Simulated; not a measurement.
The cell below belongs to a search over invented structures; it isn't taken from experiment.

Input and command of a plane-wave DFT calculation:

```yaml
crystal:
  lattice:
    - [2.2191176174, -8.0803441457, 0.0]
    - [2.2191176174, 8.0803441457, 0.0]
    - [0.0, 0.0, 2.7674466595]
  atoms:
    - { symbol: Pb, position: [0.319703395, 0.680296605, 0.75] }
    - { symbol: Pb, position: [0.680296605, 0.319703395, 0.25] }
    - { symbol: C, position: [0.9993913182, 0.0006086818, 0.75] }
    - { symbol: C, position: [0.0006086818, 0.9993913182, 0.25] }
basis:
  ecutwfc: 420
kpoints:
  mp_grid: { grid: [8, 8, 14] }
hamiltonian:
  xc: pbe
scf:
  occupations: { method: gaussian, width: 0.1 }
output:
  forces: true
  stress: true
  eigenvalues: true
relax:
  adjacent_minimum: "off"
  f_tol: 0.01
  max_steps: 30
  cell: { stress_tol: 0.1, fix: [volume] }
```

```bash
dft run input.yaml --threads 1 --pin off --max-ram 2560MiB --backend cpu --events-out ev --progress --plain --runs-dir out
```

Processor: Intel(R) Xeon(R) Processor @ 2.50GHz (Skylake/Cascade Lake), 1 thread, on a host shared with other jobs.

Q: Estimate time, memory and problem size.

A: About 5.3 min, peak memory 0.64 GiB. It solves 22 bands at 168 k points (after reduction by symmetry) with about 1961 plane waves, in 34 SCF iterations over 6 ionic steps.
